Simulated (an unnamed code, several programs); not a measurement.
AlN (rocksalt), relaxed with r2SCAN in the unnamed code (plane waves, PAW): space group Fm-3m (No. 225), cubic; a = 4.038 Å in the conventional setting, 8.23 Å³ an atom. Al is surrounded by 6 N at 2.02 Å; N is surrounded by 6 Al at 2.02 Å. The cell was then scaled with its shape and fractional coordinates held. All values are calculated for a non-magnetic cell, which may be hypothetical.

```csv
V (Å³/atom),E (meV/atom)
7.735,28.23
7.982,6.70
8.229,0.00
8.722,23.19
```

(1) Pass a cubic E = c₀ + c₁u + c₂u² + c₃u³, with u = V − 8.167 Å³, through these points.

(2) Where is the minimum, and what bulk modulus follows?

(3) Predict the energy and the pressure at the withheld volume, 8.475 Å³.

Results:

(1) c₀ = 0.39, c₁ = -13.076, c₂ = 109.552, c₃ = -21.5985 (meV and Å³).

(2) dE/du = 0 at u = +0.061, so V₀ = 8.23 Å³. B = V₀ d²E/dV² = 8.23 × (2c₂ + 6c₃u) = 8.23 × 211.229 = 1738 meV/Å³, and 1 meV/Å³ is 0.16022 GPa: 278 GPa. A third-order Birch-Murnaghan fit to all five points gives 8.23 Å³ and 276 GPa.

(3) With u = +0.308: E ≈ 6.12 meV and P = −dE/dV ≈ -7.73 GPa. The run gives 6.08 meV and, from its stress, -7.70 GPa.

Timing: 5 of the runs behind this (r2SCAN single point; inputs of 2 atoms) needed 0.75 to 0.78 s of wall time each (median 0.76 s), on 2 threads of Arm Neoverse V2. Launch command: `dft run input.yaml --threads 2 --pin off --max-ram 2764MiB --backend cpu --events-out ev --progress --plain --runs-dir out`. The hosts were shared, and the unnamed code was a development build.
